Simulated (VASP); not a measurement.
A run of VASP 6.6.1 is set up as follows.

Contents of POSCAR:

```
SiC
1.0
    3.0785447224      0.0000000000      0.0000000000
   -1.5392723612      2.6660979363      0.0000000000
    0.0000000000      0.0000000000     28.0000000000
C Si
1 1
Direct
    0.3333333333      0.6666666667      0.5000000000
    0.6666666667      0.3333333333      0.5000000000
```

The input INCAR.step1:

```
SYSTEM = SiC
ALGO = Normal
DIPOL = 0.5 0.5 0.500
EDIFF = 1E-4
ENCUT = 520
GGA = PE
IDIPOL = 3
ISMEAR = 0
LASPH = .TRUE.
LCHARG = .FALSE.
LDIPOL = .TRUE.
LREAL = .FALSE.
LWAVE = .TRUE.
NBANDS = 11
NELM = 80
PREC = Accurate
SIGMA = 0.02
```

Contents of INCAR.step2:

```
SYSTEM = SiC
ALGO = Normal
DIPOL = 0.5 0.5 0.500
EDIFF = 1E-7
ENCUT = 520
IDIPOL = 3
ISIF = 2
ISMEAR = 0
ISTART = 1
LASPH = .TRUE.
LCHARG = .FALSE.
LDIPOL = .TRUE.
LMIXTAU = .TRUE.
LREAL = .FALSE.
LWAVE = .FALSE.
METAGGA = R2SCAN
NBANDS = 11
NELM = 80
PREC = Accurate
SIGMA = 0.02
```

KPOINTS

```
k-points
0
G
  9 9 1
  0 0 0
```

Potentials or basis: VASP PAW PBE potentials, release 64 (C, Si).

Command:

```bash
$ cat potpaw_PBE.64/C/POTCAR potpaw_PBE.64/Si/POTCAR > POTCAR
$ cp INCAR.step1 INCAR
$ mpirun -np 1 vasp_std > vasp.out
$ cp INCAR.step2 INCAR
$ mpirun -np 1 vasp_std > vasp.out
```

Task: Estimate the band gap on the k mesh.

Result: 2.90 eV, direct.

Caveat: the PAW data sets were made with another functional, which shifts forces and pressure a little. r2SCAN opens gaps a little over a GGA but as a rule still falls short of measured ones.

Time and hardware: the r2SCAN single point behind this (2 atoms in its input) took 2.3 min (wall time) on one MPI rank of Intel Xeon Platinum 8488C (Sapphire Rapids). The host was shared with other jobs.
